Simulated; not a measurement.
Theory: DFT PBE, scalar-relativistic, plane waves, PAW. All cells share a 420 eV cutoff and Γ-centred k meshes spaced at most about 0.3 Å⁻¹ (about 0.25 or finer for metals, 2π included). No spin polarisation in the final relaxations.

All energies are static (0 K, no zero-point motion). All come from trial cells, and lower structures may exist.

**Question.** Order these relaxed structures of TaW2 by energy, lowest first, with the energy over the lowest of them.
A.

```xyz
3
Lattice="4.7683 0.0000 0.0000 -2.3841 4.1294 0.0000 0.0000 0.0000 2.6210" Properties=species:S:1:pos:R:3 pbc="T T T"
Ta    0.0000    0.0000    0.0000
W     0.0000    2.7530    1.3105
W     2.3841    1.3765    1.3105
```

B.

```xyz
6
Lattice="4.7647 0.0000 0.0000 -2.3824 4.1264 0.0000 0.0000 0.0000 5.2366" Properties=species:S:1:pos:R:3 pbc="T T T"
Ta    0.0000    2.7509    1.3092
Ta    2.3824    1.3755    3.9275
W     0.0000    0.0000    0.0000
W     0.0000    0.0000    2.6183
W     0.0000    2.7509    3.9275
W     2.3824    1.3755    1.3092
```

C.

```xyz
3
Lattice="4.2934 0.0000 0.0000 0.0000 4.2934 0.0000 0.0000 0.0000 3.2242" Properties=species:S:1:pos:R:3 pbc="T T T"
Ta    0.0000    0.0000    0.0000
W     0.0000    2.1467    1.6121
W     2.1467    0.0000    1.6121
```

D.

```xyz
3
Lattice="3.0349 0.0000 0.0000 -1.5175 2.6283 0.0000 0.0000 0.0000 6.4939" Properties=species:S:1:pos:R:3 pbc="T T T"
Ta    0.0000    0.0000    3.2469
W     0.0000    1.7522    1.0283
W     1.5175    0.8761    5.4656
```

**Answer.** D (0 meV/atom), A (62 meV/atom), B (92 meV/atom), C (884 meV/atom). Forms: D Ta and W ordered on fcc sites, P-3m1; A P6/mmm; B Ni2In type, P6_3/mmc; C P4/mmm. Counting all near atoms (those within 1.25 times the shortest distance at each site; a plus sign parts nearer from farther groups; a slash parts the counts of unlike sites): D has Ta 12, W 12; A has Ta 2+12, W 5+6; B has Ta 5+6, W 5+6/2+12; C has Ta 8+2, W 4+6. Even the lowest lies +0.33 eV/atom against the elements.

These runs have no spin–orbit coupling, which can matter for Ta and W. Cells relaxed within their symmetry can be saddle points. Some structure types and database cells were kept out of the candidates from the start, so a known form may be missing.

Time and hardware: 4 of the runs behind this (PBE cell relaxation; inputs of 3 to 6 atoms) needed 2 to 4 min of wall time each, on one thread of AMD EPYC (Zen 3). Launch command: `dft run input.yaml --threads 1 --pin off --max-ram 2560MiB --backend cpu --events-out ev --progress --plain --runs-dir out`. The hosts were shared, and the program was a development build.
